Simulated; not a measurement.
**Two states of NiPtF₆**

```
Ni F Pt
1.0
     5.32538    0.00000    0.00000
    -0.12759    5.21155    0.00000
     0.00000    0.00000   19.42942
Ni F Pt
1 6 1
Direct
  0.63029 0.34206 0.46092
  0.84960 0.00227 0.43975
  0.11361 0.96517 0.55949
  0.95539 0.53841 0.48919
  0.44474 0.63078 0.48493
  0.62695 0.19710 0.56252
  0.33360 0.12940 0.43748
  0.13956 0.83229 0.45968
```

Method: PBE, with U_eff = 3.79 eV on Ni d (all-electron-ortho-atomic projectors), dipole correction along c with an applied field of 0.009 V/Å; PAW, plane waves to 420 eV, 4×4×1 (shifted by 0.5, 0, 0 steps) mesh, fermi-dirac occupations (width 0.1 eV), atoms fixed.

State A: Ni1 up, F6 up (collinear spin). State B: no moments (no spin polarisation).

**Question.** Which state is lower, and how do they differ?

**Answer.** State A is lower by 238.6 meV an atom at zero smearing; in free energy at this smearing B lies +228.6 meV an atom from A.

| state | free energy (meV/atom) | largest moment in a small sphere (μB) | net moment (μB/cell) | gap on mesh (eV) | pressure (GPa) | largest force (eV/Å) |
| --- | --- | --- | --- | --- | --- | --- |
| A | 0.0 | 1.61 | 1.94 | 0.09 (under the smearing) | 0.7 | 4.63 |
| B | 228.6 | 0.00 | 0.00 | 0.09 (under the smearing) | 0.3 | 4.73 |

Origin: a slab in vacuum, so it need not be a known compound. Caveats: the exchange-correlation potential is rough where the density is thin; another magnetic order, which this cell may not hold, can open a gap; the k mesh is coarse if the cell is a metal; atoms or cell far from equilibrium; stress is the mean over slab and vacuum.

Of two timed runs behind this (inputs of 8 atoms), the shorter took 29 s of wall time and the longer 98 s, on one thread (processor not recorded). The program was a development build.
